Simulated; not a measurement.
## Ta4Al: which arrangement of Ta and Al?

Level of theory: DFT PBE, scalar-relativistic, plane waves, PAW. All cells share a 420 eV cutoff and Γ-centred k meshes spaced at most about 0.3 Å⁻¹ (about 0.25 or finer for metals, 2π included). No spin polarisation.

These are static total energies at zero pressure. Each row is a relaxed arrangement of Ta and Al on shared sites of the bcc type. The column n gives the unlike atoms among the 8 nearest shared sites, averaged over those sites; energies count from the lowest row.

```tsv
row	space group	source	atoms	n (of 8)	V (Å³/atom)	gap on mesh (eV)	ΔE (meV/atom)
1	Fmmm (No. 69)	invented	5	1.60	17.80	0	35
2	I4/mmm (No. 139)	invented	5	3.20	17.71	0	0
3	I4/m (No. 87)	invented	5	3.20	18.03	0	?
4	R-3m (No. 166)	invented	5	3.20	17.89	0	96
```

The cell of row 3:

```
Ta Al
1.0
    -3.59789    3.59789    1.74125
     3.59789   -3.59789    1.74125
     3.59789    3.59789   -1.74125
Ta Al
4 1
Direct
  0.40394 0.80175 0.20569
  0.80175 0.59606 0.39780
  0.59606 0.19825 0.79431
  0.19825 0.40394 0.60220
  0.00000 0.00000 0.00000
```

Task: Estimate the missing energy, and say where the row ranks.

Result: 63 meV/atom, above row 1 and below row 4. The count n alone doesn't order these rows. Rows 2 and 3 share n and still differ by 63 meV/atom, so farther pairs, strain or a change of electronic state count too. Row 3: Ta is surrounded by 6 Ta at 2.84–2.91 Å, 2 Al at 2.87 Å, 3 Ta at 3.17–3.22 Å, 1 Al at 3.24 Å and 2 Ta at 3.48 Å; Al is surrounded by 8 Ta at 2.87 Å, 4 Ta at 3.24 Å and 2 Al at 3.48 Å.

For metals, differences of a few meV/atom aren't resolved. These runs have no spin–orbit coupling, which can matter for Ta. The one arrangement computed on the fcc type lies 118 meV/atom higher than the lowest row. Only small cells were tried. Some structure types and database cells were kept out of the candidates from the start, so a known form may be missing.
